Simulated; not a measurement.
## SrRh: convergence with k mesh

Crystal: SrRh.

```xyz
2
Lattice="1.7319 -2.4878 0.0000 1.7319 2.4878 0.0000 0.0000 0.0000 4.7879" Properties=species:S:1:pos:R:3 pbc="T T T"
Sr   -0.0245   -0.0658    0.0717
Rh    1.6920   -0.0102    2.3288
```

The cell was built by a generator and needn't be a form met in nature.

The cell isn't the ideal one: atoms moved at random, drawn with an rms of 0.05 Å.

```yaml
Program: an electronic-structure code
Task: convergence study
Functional: PBE
Potentials_or_basis: PseudoDojo stringent (PBE files)
Cutoff: 1197 eV
Density_cutoff: 4789 eV
k_mesh: 3 × 3 × 2
Occupations: cold, width 0.1 eV
Spin: no spin polarisation
```

These are the settings of the first run; the series varies k mesh, with any setting tied to it.

Hardware: 2 threads of Arm Neoverse V1 (shared host).

| k mesh | energy less the tightest run, at zero smearing (meV/atom) | pressure (GPa) | largest force (eV/Å) | SCF cycles | CPU time (s) | peak memory (GiB) |
| --- | --- | --- | --- | --- | --- | --- |
| 3 × 3 × 2 | 166.57 | 8.05 | 0.316 | 16 | 4.2 | 0.3 |
| 4 × 4 × 2 | -78.75 | 4.84 | 0.485 | 18 | 9.1 | 0.32 |
| 5 × 5 × 3 | 62.75 | 6.02 | 0.406 | 15 | 15 | 0.36 |
| 7 × 7 × 4 | -11.35 | 5.69 | 0.462 | 12 | 34 | 0.46 |
| 8 × 8 × 5 | 13.36 | 5.99 | 0.459 | 14 | 63 | 0.58 |
| 11 × 11 × 6 | 8.17 | 6.10 | 0.444 | 13 | 130 | 0.94 |
| 13 × 13 × 8 | 1.60 | 5.89 | 0.460 | 13 | 250 | 1.5 |
| 15 × 15 × 9 | 0.00 | 5.87 | 0.439 | 12 | 330 | 2.1 |

Against the tightest run, the pressure stays within 0.1 GPa from 13 × 13 × 8 on. Not settled before the last step: the energy (to 1 meV/atom), the largest force (to 0.005 eV/Å). Meshes of other sizes hit other points, so gaps and Fermi surfaces needn't settle smoothly. The tightest run that finished is the yardstick and may itself not be fully converged.
